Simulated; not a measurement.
Computed with an electronic-structure code, DFT PBE, scalar-relativistic, plane waves, PAW. Settings of the last relaxation (8-atom cell): 420 eV, 12×12×4 k points, Gaussian smearing of 0.10 eV, no spin polarisation.

Energies over the elements count from the elements' standard structures at the same level (N₂ as a molecule), with no fitted energy shifts.

Q: Suggest a trial structure for a hexagonal metal made of N, Ta and Zr, with a formation energy near −1.17 eV/atom and a density near 12.74 g/cm³, in a cell of 8 atoms.

A: ZrTa3N4, space group P-6m2 (No. 187). Around Zr lie 6 N at 2.32 Å, 2 Ta at 2.93 Å and 6 Zr at 2.99 Å; Ta on a site of symmetry -6m2 has 6 N at 2.24 Å and 8 Ta at 2.89–2.99 Å; Ta on a site of symmetry 3m has 6 N at 2.20–2.26 Å, 7 Ta at 2.89–2.99 Å and 1 Zr at 2.93 Å; N on its first site is surrounded by 6 Ta at 2.24–2.26 Å; 1 more site not described.

```xyz
8
Lattice="2.9874 0.0000 0.0000 -1.4937 2.5871 0.0000 0.0000 0.0000 11.6370" Properties=species:S:1:pos:R:3 pbc="T T T"
Zr    0.0000    0.0000    0.0000
Ta    0.0000    0.0000    5.8185
Ta    0.0000    0.0000    8.7057
Ta    0.0000    0.0000    2.9314
N     0.0000    1.7248    7.2521
N     0.0000    1.7248    4.3849
N     0.0000    1.7248   10.0790
N     0.0000    1.7248    1.5580
```

The volume per atom is 11.24 Å³, the density is 12.74 g/cm³ and the formation energy is −1.17 eV/atom. The gap on the 12×12×4 mesh of the 8-atom cell is 0 eV (a metal).

The cell was found from a proposed guess, not taken from experiment. The answer needn't be unique; the calculation gave this one.

These runs have no spin–orbit coupling, which can matter for Ta. A later test with randomly moved atoms came back to the same energy, though modes that don't fit the test's cell weren't probed.

Wall time of the runs with 8 atoms in the input, where recorded: PBE single point (2 runs), 18 s each; PBE cell relaxation (2 runs), 17 s to 2 min each. They ran on one thread of Intel Xeon Platinum 8259CL (Skylake/Cascade Lake). Launch command: `dft run input.yaml --threads 1 --pin off --max-ram 2560MiB --backend cpu --events-out ev --progress --plain --runs-dir out`. Each time covers all that its run computed. The hosts were shared, so the times are rough. The program was a development build.
